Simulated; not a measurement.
Ligand exchange: C3H8O + NaSH → C3H8S + NaOH

Species: C3H8O (1-propanol) `CCCO`, singlet; NaSH `[Na][SH]`, singlet; C3H8S `CCCS`, singlet; NaOH `[OH][Na]`, singlet. The partners trade OH for SH: C–OH and Na–SH bonds give way to C–SH and Na–OH.

Shapes, held fixed at every level: PBE0-D4/def2-TZVP. Flexible molecules stand in one conformer, not always the lowest. Programs: an electronic-structure code. Electronic energies: no zero-point or thermal term.

(1) Estimate ΔE of this reaction.

## Answers

(1) The highest level, CCSD(T)/def2-TZVPP, gives ΔE = +40.5 kJ/mol; the levels span +28.9 to +42.3. The column of differences is taken from that level and isn't an error. No measured value is set beside it here. Correlated rows may include outer-core shells of Na, which these sets cover unevenly. Core time is wall time times threads, on shared x86 and Arm servers, and rough.

| level | kind | ΔE (kJ/mol) | less CCSD(T)/def2-TZVPP | core time (sum over the molecules) |
| --- | --- | --- | --- | --- |
| PBE-D4/def2-TZVPP | GGA | +40.9 | +0.4 | 23 s |
| r2SCAN-D4/def2-TZVPP | meta-GGA | +40.8 | +0.3 | 42 s |
| B3LYP-D4/def2-TZVPP | global hybrid | +40.5 | 0.0 | 38 s |
| wB97M-V/def2-TZVPP | range-separated hybrid | +42.3 | +1.8 | 93 s |
| B2PLYP/def2-TZVPP | double hybrid | +40.2 | -0.3 | 47 s |
| MP2/def2-TZVPP | perturbation theory | +28.9 | -11.6 | – |
| CCSD(T)/def2-TZVPP | coupled cluster or CI | +40.5 | 0.0 | 13 min |

Cost: 28 timed runs behind this (inputs of 3 to 12 atoms) took 0.56 s to 2.4 min of wall time each (median 2.9 s), on 1 to 4 threads of various AMD EPYC, Arm Neoverse and Intel Xeon processors (where recorded). Some hosts were shared, and the program was a development build.
